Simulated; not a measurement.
From three elastic constants to directional properties of BAs

Computed with an electronic-structure code, DFT PBE0, scalar-relativistic, plane waves, PAW. Cutoff 420 eV, 12×12×12 k-points (Γ-centred), Fermi-Dirac smearing of 0.15 eV. No spin polarisation.

The cell is fixed (symmetry leaves no force on the atoms) and stands under 0.0 GPa:
```
B As
1.0
     0.00000    2.28410    2.28410
     2.28410    0.00000    2.28410
     2.28410    2.28410    0.00000
B As
1 1
Direct
  0.00000 0.00000 0.00000
  0.50000 0.50000 0.50000
```

The cell is the ideal cubic rocksalt prototype; this isn't the usual structure of the compound. In a metal, frequencies and elastic constants depend on the k mesh and the smearing, soft modes and shear constants most. The constants from two strain amplitudes disagree, so they are only loosely converged.

With ions relaxed, on the cubic axes: C11 = 169.1, C12 = 131.2, C44 = 51.4 GPa. The density is 5.973 g/cm³.

Question: Is the crystal stable against strain, and how anisotropic is it?

Answer: Born's conditions hold: C11 + 2C12 = 431.5, C11 − C12 = 37.9 and C44 = 51.4 GPa are all positive. B = (C11 + 2C12)/3 = 143.8 GPa. The two shear moduli are C44 and C′ = (C11 − C12)/2 = 18.9 GPa, so Zener's ratio is A = C44/C′ = 2.71: the tetragonal shear C′ is the soft one, as in many fcc and bcc metals and zincblende crystals. The Cauchy pressure C12 − C44 is 79.8 GPa; it would vanish for pair forces between atoms on inversion centres at zero pressure, and a positive value is usual with metallic or many-body binding.

Question: Give the sound speeds along the three symmetry directions.

Answer: The Christoffel equation gives ρv² for each branch:
| direction | branch | ρv² | GPa | v (m/s) |
| --- | --- | --- | --- | --- |
| [100] | L | C11 | 169.1 | 5320 |
| [100] | T (×2) | C44 | 51.4 | 2933 |
| [110] | L | (C11 + C12 + 2C44)/2 | 201.5 | 5809 |
| [110] | T, u ∥ [001] | C44 | 51.4 | 2933 |
| [110] | T, u ∥ [1-10] | (C11 − C12)/2 | 18.9 | 1780 |
| [111] | L | (C11 + 2C12 + 4C44)/3 | 212.4 | 5963 |
| [111] | T (×2) | (C11 − C12 + C44)/3 | 29.8 | 2232 |

Question: How does Young's modulus depend on direction?

Answer: Inverting gives S11 = 18.377, S12 = -8.030, S44 = 19.459 TPa⁻¹. Along a unit vector (l, m, n), 1/E = S11 − 2(S11 − S12 − S44/2)(l²m² + m²n² + n²l²), where the last bracket is 0, 1/4 and 1/3 for [100], [110] and [111]: E = 54, 100 and 138 GPa. With A > 1 the body diagonal is stiffest. For a film on (001), the biaxial modulus is C11 + C12 − 2C12²/C11 = 97 GPa and the normal strain is −2C12/C11 = -1.55 times the in-plane one.

Cost: 2 runs of about 64 core-minutes in all, on Intel Xeon Platinum 8375C (Ice Lake) (shared hosts).

The elastic response is much stiffer against volume change than against tetragonal shear, but it is the contrast between the two shear moduli, C44 and the softer C′, that sets the anisotropy. Young's modulus is lowest along [100], the direction of the nearest B–As contacts, and longitudinal sound is slowest there too. That is the reverse of what stiff, nearest-neighbour springs along the cube axes would give in rocksalt, since they resist tetragonal shear but contribute little to C44.

This suggests that forces beyond the first shell, including contacts within the As sublattice, and delocalised bonding carry much of the response. Octahedral coordination replaces the directed sp³ bonds of zincblende BAs, whose resistance to bond bending makes that phase stiff in shear, so the small C′ of 18.9 GPa shouldn't be carried over to ordinary BAs. The same softness explains the large normal contraction of a stretched (001) film, which largely offsets its in-plane expansion. Positive elastic constants address only homogeneous strain, leaving open instability against short-wavelength phonons or transformation to zincblende.
